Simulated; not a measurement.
## LaIr₂Si₂ (ThCr2Si2-type structure)

Computed with an electronic-structure code (plane waves, PAW, 420 eV cutoff): PBE with spin–orbit coupling, two-component spinors, 10×10×10 k-mesh, Gaussian smearing of 0.05 eV; PAW files: the program's generated set soft_2.

```
La Ir Si
1.0
    -2.07064    2.07064    5.17672
     2.07064   -2.07064    5.17672
     2.07064    2.07064   -5.17672
La Ir Si
1 2 2
Cartesian
  0.0000 0.0000 0.0000
  0.0000 2.0706 2.5884
  2.0706 0.0000 2.5884
  0.0000 0.0000 3.8604
  0.0000 0.0000 6.4931
```

The start was a prototype's sites filled with these elements; the Crystallography Open Database holds the compound in this structure.

Cell and atoms are those of this level's equilibrium.

The cell has space group I4/mmm (read at 0.01 Å). In it the stress is -0.02, -0.02, -0.02, 0.00, 0.00, 0.00 GPa and the largest force component 0.001 eV/Å. Each change below starts from this cell, without further relaxation. Stress is in GPa, positive in compression, in the order xx, yy, zz, yz, xz, xy; energies are counted from the cell above and are free energies with the smearing's entropy, which match forces and stress in a metal.

**Question.** One atom was moved along a Cartesian axis, and these forces appeared. Which atom, and about how far?
```tsv
atom	Fx (eV/Å)	Fy	Fz
La1	0.000	0.000	0.190
Ir2	0.000	0.000	0.471
Ir3	0.000	0.000	0.471
Si4	0.000	0.000	0.409
Si5	0.000	0.000	-1.540
```

**Answer.** Atom 5 (Si) is moved by 0.12 Å along z; the energy changes by 91.4 meV per cell.

**Question.** What stress follows from an engineering strain of -2 % in xz, atoms carried along?

**Answer.** 0.11, 0.01, 0.05, 0.00, 2.41, 0.00 GPa; the energy changes by 13.4 meV per cell.
```
atom  Fx (eV/Å)     Fy      Fz
 La1      0.000  0.000   0.000
 Ir2      0.141  0.000   0.007
 Ir3     -0.141  0.000  -0.007
 Si4      0.116  0.000   0.008
 Si5     -0.116  0.000  -0.008
```
The change of the stress over the strain gives a clamped-atom stiffness of about 121 GPa for this component.
In a harmonic crystal the energy would rise by V(½Cε² − σ₀ε), with σ₀ the stress of the unstrained cell, = 13.4 meV, which matches.

Time and hardware: 3 timed runs behind this (inputs of 5 atoms) needed 54 s to 2.5 min of wall time each, on 4 threads of Intel Xeon Platinum 8488C (Sapphire Rapids). Launch command: `dft run input.yaml --threads 4 --pin off --max-ram 8192MiB --backend cpu --events-out ev --progress --plain --runs-dir out`. The hosts were shared, and the program was a development build.
